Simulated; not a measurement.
## Two states of CdNiF₆

```yaml
crystal:
  lattice:
    - [5.17913, -0.14064, -0.05787]
    - [-2.71136, 4.47660, 0.02207]
    - [0.02922, -2.94464, 4.54706]
  atoms:
    - { symbol: F, position: [0.46978, 0.30859, 0.29315] }
    - { symbol: F, position: [0.01724, 0.45598, 0.23990] }
    - { symbol: F, position: [0.81185, 0.82329, 0.24607] }
    - { symbol: F, position: [0.54618, 0.73258, 0.70885] }
    - { symbol: F, position: [0.00129, 0.58135, 0.74472] }
    - { symbol: F, position: [0.17047, 0.18194, 0.77234] }
    - { symbol: Cd, position: [0.55294, 0.01799, 0.50614] }
    - { symbol: Ni, position: [0.03622, 0.05534, 0.01411] }
```

Method: r2SCAN, with U = 2.03 eV and J = 0.68 eV on Ni d (atomic projectors); PAW, plane waves to 500 eV, 5×5×4 (shifted by 0, 0.5, 0.5 steps) mesh, fermi-dirac occupations (width 0.1474 eV), atoms fixed.

State A: F1 down, F4 down, Ni8 up (collinear spin). State B: no moments (no spin polarisation).

Problem. Compare the two self-consistent states.

Solution. State A is lower by 55.2 meV an atom at zero smearing; in free energy at this smearing B lies +56.7 meV an atom from A.

```json
{"state": "A", "free energy (meV/atom)": "0.0", "largest moment in a small sphere (μB)": "1.00", "net moment (μB/cell)": "0.10", "gap on mesh (eV)": "0.24", "pressure (GPa)": "-7.9", "largest force (eV/Å)": "3.28"}
{"state": "B", "free energy (meV/atom)": "56.7", "largest moment in a small sphere (μB)": "0.00", "net moment (μB/cell)": "0.00", "gap on mesh (eV)": "0.62", "pressure (GPa)": "-11.6", "largest force (eV/Å)": "3.33"}
```

Origin: a cell with some sites substituted, so it need not be a known compound. Caveats: another magnetic order, which this cell may not hold, can open a gap; the k mesh is coarse if the cell is a metal; atoms or cell far from equilibrium; the gap is not wide against the smearing; an odd or shifted mesh can miss the band edges, so this level's true gap may be smaller.

Of two timed runs behind this (inputs of 8 atoms), the shorter needed 83 s of wall time and the longer 4.6 min, on one thread (processor not recorded). The program was a development build.
